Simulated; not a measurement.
# Calculated with an electronic-structure code: CsTlCl3, settings compared

The command:

```bash
dft run input.yaml --threads 1 --pin off --max-ram 2560MiB --backend cpu --events-out ev --progress --plain --runs-dir out
```

input.yaml:

```yaml
crystal:
  lattice:
    - [7.58548557, 0.14273185, -0.09308526]
    - [-3.66913392, 6.52302721, 0.02286443]
    - [-0.07964529, -0.02339377, 6.68484106]
  atoms:
    - { symbol: Cs, position: [0.649818, 0.290757, 0.243096] }
    - { symbol: Cs, position: [0.30937, 0.657478, 0.754274] }
    - { symbol: Cl, position: [0.163062, 0.831122, 0.262269] }
    - { symbol: Cl, position: [0.321784, 0.171274, 0.744136] }
    - { symbol: Cl, position: [0.148332, 0.331549, 0.25289] }
    - { symbol: Cl, position: [0.841796, 0.155584, 0.745351] }
    - { symbol: Cl, position: [0.673385, 0.833436, 0.228217] }
    - { symbol: Cl, position: [0.855333, 0.653517, 0.759385] }
    - { symbol: Tl, position: [0.010294, 0.996378, 0.000585] }
    - { symbol: Tl, position: [0.997249, 0.002046, 0.478954] }
kpoints:
  mp_grid: { grid: [3, 3, 3], shift: [0.5, 0.5, 0.5] }
magnetization:
  spin_polarized: false
scf:
  occupations: { method: fermi_dirac }
hamiltonian:
  pseudopotentials: { kind: paw }
  xc: r2scan
basis:
  ecutwfc: 500
output:
  forces: true
  stress: true
  eigenvalues: true
  write_density: true
  write_potential: true
  elf: true
  volumetric_format: npy
```

Origin of the cell: a known structure type with other elements, at an estimated volume, so it need not be a known compound.

The smearing width isn't typed, so it takes its default of 0.1 eV.

Output of this run (shortened):

```
Pseudopotentials: kind: paw
Pseudopotential: Cs, paw, valence charge 9, recommended cutoff 500 eV (meta_gga), Cs.paw
Pseudopotential: Cl, paw, valence charge 7, recommended cutoff 500 eV (meta_gga), Cl.paw
Pseudopotential: Tl, paw, valence charge 13, recommended cutoff 500 eV (meta_gga), Tl.paw
Functional definition: r2SCAN
  exchange = r2scan_x(k0 = k0, k1 = k1, a1 = a1)
  correlation = r2scan_c
Crystal: 10 atoms, lattice volume = 334.216 Å³
Basis set: ecut = 500 eV, 8477 PW (Γ), exchange–correlation on 240×240×200 points (64 copies of the dense FFT grid, shifted against one another)
Bands: 53, of which v1, the nominal top of the filled ones, is band 43 counted from 1 (42 counted from 0)
Symmetry: 1 space group operations
[… 11 lines left out …]
Initial density: superposition of atomic densities (neutral atoms: chi_scale 0, normalization atom), corrected by the library's trained network
Functional: x = r2scan, c = r2scan; τ floored in thin density (d = 2e-4 eV/Å³)
SCF iter   1: F=—  HF=-40803.992551 eV  Δρ=6.52e-3  dr2=1.13e-1  dr2_τ=3.79e-2  defer=32
SCF iter   2: F=—  HF=-40804.044135 eV  Δρ=3.83e-3  dr2=5.48e-2  dr2_τ=6.39e-3  defer=45
SCF iter   3: F=—  HF=-40804.023480 eV  Δρ=8.73e-4  dr2=6.27e-3  dr2_τ=4.11e-5  defer=45
SCF iter   4: F=—  HF=-40804.022783 eV  Δρ=6.13e-4  dr2=2.64e-3  dr2_τ=2.42e-5  defer=45
SCF iter   5: F=—  HF=-40804.022305 eV  Δρ=3.68e-4  dr2=1.32e-3  dr2_τ=1.03e-5  defer=45
SCF iter   6: F=—  HF=-40804.021953 eV  Δρ=1.54e-4  dr2=8.39e-5  dr2_τ=5.16e-6  defer=45
SCF iter   7: F=—  HF=-40804.021538 eV  Δρ=2.79e-5  dr2=3.44e-6  dr2_τ=1.76e-7  defer=45
SCF iter   8: F=—  HF=-40804.021538 eV  Δρ=9.80e-6  dr2=6.54e-7  dr2_τ=3.17e-8  defer=45
SCF iter   9: F=—  HF=-40804.021538 eV  Δρ=3.97e-6  dr2=1.56e-7  dr2_τ=1.70e-9  defer=45
SCF iter  10: F=-40804.021538 eV  HF=-40804.021538 eV  Δρ=2.01e-6  dr2=3.79e-8  dr2_τ=6.49e-10
SCF 1 converged in 10 iterations: F = -40804.021538 eV  dr2 = 3.79e-8
SCF converged after 10 iterations
Free energy (F): -40804.021538 eV
Harris-Foulkes:  -40804.021538 eV  (|F-HF|=3.24e-8)
Internal energy: -40803.835491 eV  (E = F + TS)
E sigma→0 (E₀):  -40803.928514 eV
Entropy (-TS):   -0.186047 eV (-18.605 meV/atom)
Fermi energy:    4.172875 eV
--- Per-component energies (eV) ---
  E_band       = -385.436886
  E_kinetic    = 1926.592869
  E_local      = -5389.695944  (includes V_loc(G=0)·N_el)
  E_nonlocal   = 867.132863
  E_hartree    = 2053.626485
  E_xc         = -1386.135670
  E_vxc        = -1396.180080  (∫ρ·V_xc dr)
  E_paw        = -34576.126947  (= ΣΔE_a)
  E_vpaw       = -580.705347  (= ΣTr[D̂ρ^β])
  E_aug_tail   = 0.000256  (compensation charges beyond the density's cutoff)
  E_vtau       = 80.164256  (kinetic-family band-sum trace: ∫τ·v_τ [+ j·A + Jᵃ·Aᵃ] dr)
  E_ewald      = -4300.590243
  E_core_change = 1.360840  (= ΣΔE_core)
  E_smearing   = -0.186047  (= −TS)
  Σ components = -40804.021538   (vs F -40804.021538, Δ=0.00e0)
--- Forces (eV/Å), atoms counted from 1 ---
  atom   1  Cs    -0.081742     0.226698    -0.005218
[… 4 lines left out …]
  atom   6  Cl    -0.968255     0.417041    -0.023394
  atom   7  Cl    -0.713671    -0.477311    -0.027755
  atom   8  Cl    -0.126895    -0.178486    -0.137576
  atom   9  Tl    -0.076566    -0.184543    -0.737621
  atom  10  Tl    -0.142780    -0.372556     1.098655
  max |Σ_I F_I| component: 7.97e-5 eV/Å
--- Stress (GPa, compression-positive) ---
        2.722264      -0.492510      -0.063951
       -0.492510       1.551252       0.048005
       -0.063951       0.048005       3.126486
  P = ⅓ Tr σ = 2.4667 GPa (24.667 kbar)
```

The same input was run again with these changes:

1. `accuracy` default → high; `hamiltonian.xc` r2scan → lda; `scf.mixing.preconditioner` default → resta
2. `scf.convergence.dr2_threshold` default → 1.0e-08; `scf.occupations.method` fermi_dirac → cold; `scf.occupations.width` default → 0.1
3. `kpoints.mp_grid.grid` [3, 3, 3] → [2, 2, 2]; `scf.occupations.method` fermi_dirac → tetrahedron_uncorrected; `scf.convergence.dr2_threshold` default → 0.0001
4. `basis.ecutrho_ratio` default → 8; `scf.eigensolver.kind` default → davidson; `basis.precision` default → f64

```tsv
run	end	SCF iterations	P (GPa)	max force component (eV/Å)	moment (μB)	ΔE(σ→0) (meV/atom)
base	converged	10	2.47	1.162	–	0
1	converged	12	0.15	0.976	–	–
2	converged	12	2.38	1.149	–	0.85
3	converged	6	2.36	1.234	–	4.45
4	converged	10	2.47	1.162	–	0.00
```

Energies are compared only where functional, datasets, charge and starting cell are the same.

Not properties of the system: run 3 (too coarse or loose: `kpoints.mp_grid.grid` = [2, 2, 2], `scf.convergence.dr2_threshold` = 0.0001).

Caveats of the base run: no spin, though holes on the anions or broken bonds may carry moments; no spin-orbit coupling, though heavy elements are present; the k mesh is coarse if the cell is a metal.

Run 3: the SCF threshold is loose for forces.

The base run ran for 110 s on 1 thread of Arm Neoverse V1, with other jobs on the host, peak memory 1.3 GiB, from the program's own first density.
